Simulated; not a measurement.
Relaxed bulk LaGa2, space group P6/mmm (No. 191):

```cif
data_structure
_symmetry_space_group_name_H-M 'P 1'
_symmetry_Int_Tables_number 1
_cell_length_a 4.3324
_cell_length_b 4.3324
_cell_length_c 4.4600
_cell_angle_alpha 90.000
_cell_angle_beta 90.000
_cell_angle_gamma 120.000
_cell_volume 72.50
loop_
_atom_site_label
_atom_site_type_symbol
_atom_site_fract_x
_atom_site_fract_y
_atom_site_fract_z
_atom_site_occupancy
La1 La 0.00000 0.00000 0.00000 1
Ga1 Ga 0.33333 0.66667 0.50000 1
Ga2 Ga 0.66667 0.33333 0.50000 1
```

Miller indices refer to the conventional cell of P6/mmm (No. 191), a = 4.332 Å, b = 4.332 Å, c = 4.460 Å, α = 90.00°, β = 90.00°, γ = 120.00°.

The (101) slab of 12 planes, 11.0 Å thick with 15 Å of vacuum as cut; outer planes La (top) and Ga (bottom).

Level of theory: DFT PBE, scalar-relativistic, plane waves, PAW. Plane waves to 420 eV, a k mesh through Γ of 9×6×1 on the computed 12-atom cell and Gaussian smearing (0.10 eV); no spin polarisation. A dipole correction removes the field between periodic images along c.

Results for the unrelaxed slab:

```yaml
Surface_energy_mean_of_both_faces: 1.50 J/m²
Work_function: 2.57 eV (top), 4.25 eV (bottom)
Dipole_of_the_slab_along_+c_per_cell: 0.23 e·Å
```

Slabs this thin can still miss converged surface energies by a few hundredths of a J/m² and work functions by about a tenth of an eV.

Spin-orbit coupling is left out, which matters for the bands of heavy elements. The AlB2 structure is a prototype's; whether LaGa2 takes it wasn't checked.

γ = (E_slab − N·E_bulk)/2A = 4.730 eV / (2 × 25.25 Å²) = 93.7 meV/Å² = 1.50 J/m², with N = 12 atoms. The faces differ by 1.68 eV because the slab carries a dipole: a dipole layer of p per area A shifts the vacuum level by e·p/(ε0·A) = 180.95 V·Å × 0.2343 e·Å / 25.25 Å² = 1.68 eV.

The two faces of this LaGa2 slab differ strongly in work function, with 2.57 eV on the La side and 4.25 eV on the Ga side. Because the slab is metallic, both faces share one Fermi level, and the contrast lies in the electrostatic step at each surface. Lanthanum is much more electropositive than gallium and donates charge to the Ga network. Outermost La therefore leaves positive charge on the vacuum side, which lowers the barrier to electron emission, whereas outermost Ga has the opposite effect. The La-side value even falls below that of elemental lanthanum, which suggests that the exposed ions are more strongly depleted of charge than atoms at the pure metal's surface. Relaxation would probably pull the outer La inward and weaken this dipole, so the contrast belongs to the ideal cut. The surface energy of 1.50 J/m² measures the cost of creating the two unlike faces together and doesn't show which of them is the more favourable.

Wall time of the runs, where recorded: PBE cell relaxation (3 atoms), 33 s; PBE single point (2 runs, 3 to 12 atoms), 15 s to 3.3 min each. They ran on 2 threads of Arm Neoverse V1. Launch command: `dft run input.yaml --threads 2 --pin off --max-ram 5632MiB --backend cpu --events-out ev --progress --plain --runs-dir out`. Each time covers all that its run computed. The hosts were shared, so the times are rough. The program was a development build.
